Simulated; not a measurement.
From formation energies to a reaction energy: ZnCd5S6

These are results of DFT PBE, scalar-relativistic, plane waves, PAW, not measurements. Settings: cutoff 420 eV, Γ-centred meshes spaced at most about 0.3 Å⁻¹ (2π included), Gaussian smearing. No spin polarisation.

Formation energies are uncorrected and refer to the elements' standard structures at the same level.

All energies are static (0 K, no zero-point motion). The reference form of S is held partly by dispersion forces, which this level lacks.

A trial structure of ZnCd5S6 (reached from: Zn and Cd ordered on zinc blende sites; relaxed: space group P3m1 (No. 156), a = 4.129 Å, c = 20.336 Å) has a formation energy of -0.669 eV/atom. At its composition the lowest mixture among the elements and 10 reference phases computed alike (others may be missing) consists of these:

```json
{"phase": "CdS (P6_3mc)", "source": "COD", "ΔE_f (eV/atom)": "-0.660"}
{"phase": "ZnS (F-43m)", "source": "COD", "ΔE_f (eV/atom)": "-0.822"}
```

**Question.** Write the balanced decomposition and find its energy per atom, per formula unit and per mole of formula units.

**Answer.** Balancing Zn, Cd and S gives ZnCd5S6 → 5 CdS + ZnS. The left side holds 12 atoms, and the products take 10/12 (CdS) and 2/12 (ZnS) of them. The mixture therefore lies at 10/12 × (-0.660) + 2/12 × (-0.822) = -0.687 eV/atom. The reaction energy is -0.687 − (-0.669) = -0.018 eV/atom. Times 12 atoms that is -0.216 eV per ZnCd5S6, and times 96.485 it is -21 kJ per mole of ZnCd5S6. Decomposition is downhill, so the trial structure is unstable against this mixture. A margin this small is within the errors of the functional.
